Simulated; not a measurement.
## CsCl-type ZrCu

Computed with an electronic-structure code (plane waves, PAW, 420 eV cutoff): PBE, scalar-relativistic, no spin polarisation, Γ-centred 10×10×10 mesh, 0.05 eV Gaussian smearing; PAW files: the program's generated set soft_2.

```
CELL_PARAMETERS angstrom
3.27054 0.00000 0.00000
0.00000 3.27054 0.00000
0.00000 0.00000 3.27054
ATOMIC_POSITIONS crystal
Zr 0.00000 0.00000 0.00000
Cu 0.50000 0.50000 0.50000
```

The cell came from substitution into a structure type; no database entry of this phase was matched, which doesn't show that none exists.

The cell has space group Pm-3m (read at 0.01 Å). In it the stress is -0.01, -0.01, -0.01, 0.00, 0.00, 0.00 GPa and the largest force component 0.000 eV/Å. Each change below starts from this cell, without further relaxation. Stress is in GPa, positive in compression, in the order xx, yy, zz, yz, xz, xy; energies are counted from the cell above and are free energies with the smearing's entropy, which match forces and stress in a metal.

Q: One atom was moved along a Cartesian axis, and these forces appeared. Which atom, and about how far?
```
atom  Fx (eV/Å)      Fy     Fz
 Zr1      0.000   0.360  0.000
 Cu2      0.000  -0.360  0.000
```

A: Atom 2 (Cu) is moved by 0.12 Å along y; the energy changes by 21.4 meV per cell. Moving the other atom the opposite way is the same thing.

Q: One atom was moved along a Cartesian axis, and these forces appeared. Which atom, and about how far?
```tsv
atom	Fx (eV/Å)	Fy	Fz
Zr1	0.000	0.000	-0.238
Cu2	0.000	0.000	0.238
```

A: Atom 1 (Zr) is moved by 0.08 Å along z; the energy changes by 9.5 meV per cell. Moving the other atom the opposite way is the same thing.

Q: What stress follows from an engineering strain of 1 % in xy, atoms carried along?

A: 0.02, 0.02, -0.02, 0.00, 0.00, -0.47 GPa; the energy changes by 0.5 meV per cell.
The change of the stress over the strain gives a clamped-atom stiffness of about 47 GPa for this component.

Q: What stress follows from an engineering strain of 1 % in yy, atoms carried along?

A: -1.05, -1.39, -1.05, 0.00, 0.00, 0.00 GPa; the energy changes by 1.5 meV per cell.
The change of the stress over the strain gives a clamped-atom stiffness of about 138 GPa for this component, a secant value that lies under the elastic constant in tension and over it in compression, by several per cent for each per cent of strain.
In a harmonic crystal the energy would rise by V(½Cε² − σ₀ε), with σ₀ the stress of the unstrained cell, = 1.5 meV, which matches.

Q: All atoms and the cell are disturbed at random:
```xyz
2
Lattice="3.3009 0.0046 0.0135 0.0046 3.2829 -0.0167 0.0135 -0.0167 3.3015" Properties=species:S:1:pos:R:3 pbc="T T T"
Zr   -0.0261   -0.1074   -0.0157
Cu    1.6856    1.7429    1.6649
```
Give the energy change, the stress and the forces.

A: 77.1 meV per cell; stress -1.28, -1.03, -1.30, 0.80, -0.26, 0.42 GPa.
```tsv
atom	Fx (eV/Å)	Fy	Fz
Zr1	0.149	0.626	0.122
Cu2	-0.149	-0.626	-0.122
```

Q: All atoms and the cell are disturbed at random:
```xyz
2
Lattice="3.2711 0.0176 -0.0282 0.0176 3.3296 0.0169 -0.0282 0.0169 3.2716" Properties=species:S:1:pos:R:3 pbc="T T T"
Zr   -0.0045    0.0021   -0.0052
Cu    1.6347    1.6799    1.6353
```
Give the energy change, the stress and the forces.

A: 8.0 meV per cell; stress -1.87, -2.45, -1.88, -0.44, 0.81, -0.46 GPa.
```
atom  Fx (eV/Å)      Fy      Fz
 Zr1      0.028  -0.015   0.032
 Cu2     -0.028   0.015  -0.032
```

Cost: 7 timed runs behind this (PBE single point; inputs of 2 atoms) took 2.2 to 14 s of wall time each (median 5.2 s), on 2 threads of Arm Neoverse V1. Launch command: `dft run input.yaml --threads 2 --pin off --max-ram 2662MiB --backend cpu --events-out ev --progress --plain --runs-dir out`. The hosts were shared, and the program was a development build.
